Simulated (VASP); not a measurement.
TaS2, 3 atoms in the cell. The cell holds a sheet with vacuum, 3 atoms: a = 3.320 Å, b = 3.320 Å, c = 19.120 Å, α = 90.00°, β = 90.00°, γ = 120.00°. The cell was built by a generator and needn't be a form met in nature.

```yaml
Program: VASP 6.6.1
Task: relaxation of cell and atoms
Functional: PBE
Potentials_or_basis: VASP PAW PBE potentials, release 64 (S, Ta_pv)
Cutoff: 600 eV
k_mesh: 12 × 12 × 1
Occupations: gaussian, width 0.08 eV
Spin: no spin polarisation
Dipole_correction: no
Further_INCAR_settings: ALGO = Normal; EDIFF = 1e-06; IBRION = 2; EDIFFG = -0.005; NSW = 60; ISIF = 3
```

Potentials or basis: VASP PAW PBE potentials, release 64 (S, Ta_pv).

The run is started by

```sh
$ cat potpaw_PBE.64/S/POTCAR potpaw_PBE.64/Ta_pv/POTCAR > POTCAR
$ mpirun -np 2 vasp_std > vasp.out
```

Hardware: 2 MPI ranks on Intel(R) Xeon(R) Platinum 8488C (Sapphire Rapids), with other jobs on the host.

Task: How long does it take, and how much memory?

Result: Run time: 3.4 min on 2 MPI ranks on Intel(R) Xeon(R) Platinum 8488C (Sapphire Rapids), on a shared host, peak memory 0.4 GiB a rank. Counts: scf iterations 68, k points 19, ion steps 13.
